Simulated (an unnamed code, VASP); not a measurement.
## Two plane-wave programs on MgTe2

```
Mg Te
1.0
     4.68694   -0.04687    0.00000
    -0.04687    4.68694    0.00000
     0.00000    0.00000    4.17283
Mg Te
1 2
Direct
  0.50000 0.50000 0.50000
  0.00000 0.50000 0.00000
  0.50000 0.00000 0.00000
```

Change from the starting cell: strain = -0.02.

Alike in both runs: task single point; functional PBE; k mesh 6 × 6 × 7; occupations fermi-dirac, width 0.05 eV; no spin polarisation.

|  | VASP | unnamed code |
| --- | --- | --- |
| version | VASP 6.6.1 | unnamed code |
| potentials or method | VASP PAW PBE potentials, release 64 (Mg, Te) | unnamed-code PAW |
| plane-wave cutoff (eV) | 520 | 420 |
| valence electrons in the cell | 14 | 42 |

```tsv
	VASP	unnamed code	unnamed code less VASP
gap on the k mesh at the Fermi level (eV)	none	none	-
pressure (GPa)	0.0	0.0	+0.05
largest component of the traceless stress (GPa)	0.12	0.12	-0.001
```

A gap of «none» marks a metal or a gap that the smearing closes. The two sets of potentials don't hold the same shells in valence.

The runs have no spin-orbit coupling, so splittings on Te are missing.

Cost of the runs:

- unnamed code: 3.1 s of wall time on 2 threads of an Arm Neoverse V2, started by `dft run input.yaml --threads 2 --pin off --max-ram 5632MiB --backend cpu --events-out ev --progress --plain --runs-dir out`.

Each run was timed once on a shared host, so it is rough. A time includes anything else that the run computed. The unnamed code was a development build. These times show the scale of the cost.
